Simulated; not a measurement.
K₂ThMo₃O₁₂ under strain — field gradients at the nuclei

The cell is a refined structure from the COD, relaxed with PBE at fixed cell and then changed (x compressed by 3 %).

```
K Th Mo O
1.0
     8.55977   -6.07150    0.00000
     8.55977    6.07150    0.00000
    -1.41412    0.00000    5.16708
K Th Mo O
4 2 6 24
Direct
  0.78945 0.54513 0.42286
  0.45487 0.21055 0.07714
  0.21055 0.45487 0.57714
  0.54513 0.78945 0.92286
  0.12838 0.87162 0.75000
  0.87162 0.12838 0.25000
  0.35732 0.64268 0.25000
  0.64268 0.35732 0.75000
  0.95410 0.73190 0.10170
  0.26810 0.04590 0.39830
  0.04590 0.26810 0.89830
  0.73190 0.95410 0.60170
  0.96547 0.88600 0.34854
  0.11400 0.03453 0.15146
  0.03453 0.11400 0.65146
  0.88600 0.96547 0.84854
  0.36559 0.48576 0.06456
  0.51424 0.63441 0.43544
  0.63441 0.51424 0.93544
  0.48576 0.36559 0.56456
  0.80285 0.74645 0.88840
  0.25355 0.19715 0.61160
  0.19715 0.25355 0.11160
  0.74645 0.80285 0.38840
  0.99334 0.59246 0.25007
  0.40754 0.00666 0.24993
  0.00666 0.40754 0.74993
  0.59246 0.99334 0.75007
  0.23041 0.68467 0.46078
  0.31533 0.76959 0.03922
  0.76959 0.31533 0.53922
  0.68467 0.23041 0.96078
  0.92098 0.29755 0.10130
  0.70245 0.07902 0.39870
  0.07902 0.70245 0.89870
  0.29755 0.92098 0.60130
```

Atom numbers follow the list; atoms alike are taken as one site, whose name carries the number of the first.

The numbers come from a DFT calculation (PBE, plane waves and PAW, scalar-relativistic, 420 eV cutoff, Γ-centred 3×3×4 k-points, Fermi–Dirac smearing 0.02 eV).

C_Q = eQV_zz/h, which is 24.18 MHz for Q = 1 b and V_zz = 10²¹ V/m²; η = (V_xx − V_yy)/V_zz. ν_Q = 3|C_Q|/[2I(2I − 1)].

41K: I = 3/2, Q = 73.40 mb; Mo-97: I = 5/2, Q = 255.0 mb; O-17: I = 5/2, Q = -25.58 mb. Quadrupole moments are those of Pyykkö's year-2017 table.

(1) Which values are expected at the nuclei?

## Answers

(1) 

```tsv
site	atoms (order as listed)	first shell	C_Q (MHz)	η	ν_Q (MHz)
K	1, 2, 3, 4	8 O at 2.63–2.91 Å	2.42	0.86	1.21
Mo7	7, 8	4 O at 1.72–1.81 Å	9.21	0.50	1.38
Mo9	9, 10, 11, 12	4 O at 1.70–1.88 Å; also 3 O at 2.75–3.07 Å	36.9	0.93	5.54
O13	13, 14, 15, 16	1 Mo at 1.88 Å; also 2 Th at 2.44–2.53 Å, 1 Mo at 2.87 Å	-2.08	0.22	0.313
O17	17, 18, 19, 20	1 Mo at 1.72 Å; also 2 K at 2.74–2.78 Å	1.25	0.13	0.188
O21	21, 22, 23, 24	1 Mo at 1.73 Å; also 2 K at 2.63–2.91 Å, 1 Mo at 2.75 Å	1.50	0.40	0.225
O25	25, 26, 27, 28	1 Mo at 1.70 Å; also 2 K at 2.73–2.75 Å	1.31	0.29	0.196
O29	29, 30, 31, 32	1 Mo at 1.81 Å, 1 Th at 2.33 Å, angle 137°; also 1 K at 2.70 Å	-2.04	0.70	0.306
O33	33, 34, 35, 36	1 Mo at 1.79 Å; also 1 Th at 2.33 Å, 1 K at 2.89 Å	1.73	0.85	0.260
```

At O13 V_zz points along its bond to Mo (within 6°).

Th has no stable isotope with a ground-state quadrupole moment in the table, so these sites are left out.

Without spin–orbit coupling the gradients at and beside Th can be off by some per cent, at some sites by more. At this changed cell the PBE pressure is 7 GPa. The atoms aren't relaxed in the changed cell (largest force 1.1 eV/Å). Where η is near 1 the sign of V_zz means little.

Time and hardware: the run behind this (36 atoms in its input) took 2.7 min of wall time on one thread of Arm Neoverse V2. Launch command: `dft run input.yaml --threads 1 --pin off --max-ram 3072MiB --backend cpu --events-out ev --progress --plain --runs-dir out`. The host was shared, so the time is rough. The program was a development build.
